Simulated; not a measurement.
SiO₂ as a 1T monolayer, relaxed with r2SCAN. The sheet's in-plane cell has a = 2.672 Å, b = 2.672 Å (γ = 120.0°), and its outermost atoms lie 1.81 Å apart along the normal. Si has 6 O at 1.79 Å; O has 3 Si at 1.79 Å.

The axes x, y and z are those of this cell:
```xyz
3
Lattice="2.6724 0.0000 0.0000 -1.3362 2.3144 0.0000 0.0000 0.0000 27.8288" Properties=species:S:1:pos:R:3 pbc="T T F"
Si    0.0000    0.0000    9.0000
O     0.0000    1.5429    9.9027
O     1.3362    0.7715    8.0973
```
Two periodic directions, a and b.

Unstrained: The PBE gap is indirect, 6.951 eV (Γ–K (0.45 of the way from Γ) to Γ), below the direct gap of 7.575 eV at Γ. r2SCAN gives an indirect gap of 7.907 eV, from Γ–K (0.45 of the way from Γ) to Γ; the least direct gap is 8.517 eV at Γ. With HSE06 the valence top lies at Γ–K (0.45 of the way from Γ) and the conduction bottom at Γ, 8.899 eV higher; the smallest vertical gap, at Γ, is 9.522 eV. Meshes: PBE 12×12×1, r2SCAN 12×12×1, HSE06 9×9×1. Strains are changes of length per length, and xy shears are angles. After each strain the atoms were relaxed again with r2SCAN within the symmetry that the strain leaves, so tilts or polar shifts that break it weren't tested; points keep the names that they have in the unstrained zone. All values are calculated for a non-magnetic cell, which may be hypothetical.

(1) Estimate what in-plane biaxial -2.0 % does to the gap.

(2) Apply uniaxial +1.5 % along x, other directions held. How far does the gap move, against the unstrained cell?

(3) Apply xy shear, engineering strain (angle) +1.0 %. How far does the gap move, against the unstrained cell?

(4) Apply in-plane biaxial +0.5 %. How far does the gap move, against the unstrained cell?

(5) Order the strained cells by their HSE06 gap, smallest first.
A. in-plane biaxial +0.5 %
B. xy shear, engineering strain (angle) +1.0 %
C. in-plane biaxial -2.0 %
D. uniaxial +1.5 % along x, other directions held

## Answers

(1) PBE: the gap goes from 6.951 to 7.578 eV (+0.627 eV); the edges go from Γ–K (0.45) → Γ to Γ–K (0.47) → Γ. r2SCAN: the gap goes from 7.907 to 8.568 eV (+0.661 eV); the edges go from Γ–K (0.45) → Γ to Γ–K (0.47) → Γ. HSE06: the gap goes from 8.899 to 9.488 eV (+0.589 eV); the edges go from Γ–K (0.45) → Γ to Γ–K (0.47) → Γ. The r2SCAN energy rises by 16.4 meV an atom.

(2) PBE: the gap goes from 6.951 to 6.685 eV (-0.266 eV); the edges go from Γ–K (0.45) → Γ to Γ–K (0.47) → Γ. r2SCAN: the gap goes from 7.907 to 7.627 eV (-0.280 eV); the edges go from Γ–K (0.45) → Γ to Γ–K (0.47) → Γ. HSE06: the gap goes from 8.899 to 8.635 eV (-0.264 eV); the edges go from Γ–K (0.45) → Γ to Γ–K (0.47) → Γ. The r2SCAN energy rises by 3.5 meV an atom.

(3) PBE: the gap goes from 6.951 to 6.938 eV (-0.013 eV); the edges go from Γ–K (0.45) → Γ to (0.151, 0.156, 0) → Γ. r2SCAN: the gap goes from 7.907 to 7.894 eV (-0.013 eV); the edges go from Γ–K (0.45) → Γ to (0.151, 0.156, 0) → Γ. HSE06: the gap goes from 8.899 to 8.885 eV (-0.014 eV); the edges go from Γ–K (0.45) → Γ to (0.151, 0.156, 0) → Γ. The r2SCAN energy rises by 0.6 meV an atom.

(4) PBE: the gap goes from 6.951 to 6.789 eV (-0.162 eV). r2SCAN: the gap goes from 7.907 to 7.736 eV (-0.171 eV). HSE06: the gap goes from 8.899 to 8.741 eV (-0.158 eV). The r2SCAN energy rises by 1.0 meV an atom.

(5) D (8.64 eV), A (8.74 eV), B (8.89 eV), C (9.49 eV).

Where an edge lies off the special points, it is a point of the mesh or the k point where a search put PBE's edge or least direct gap, reused for the other functionals, whose own edges may lie a little apart.

Coordinates of k points refer to the reciprocal vectors of the primitive cell of the runs.

The meshes of the hybrids are coarse, so their gaps aren't converged to the digits shown.

For some runs the program warns that the potential is rough where the density is thin, which bears on empty states near the vacuum.

Wall-clock times with 3 atoms in the input: PBE single point (5 runs), 0.55 to 1.6 s each; r2SCAN single point (5 runs), 1.4 to 3.8 s each; HSE06 single point (5 runs), 23 to 74 s each. They ran on 4 threads of AMD EPYC 9R45 (Zen 5). Launch command: `dft run input.yaml --threads 4 --pin off --max-ram 5529MiB --backend cpu --events-out ev --progress --plain --runs-dir out`. The times give a sense of scale, and aren't a controlled comparison. The hosts were shared, and the program was a development build.
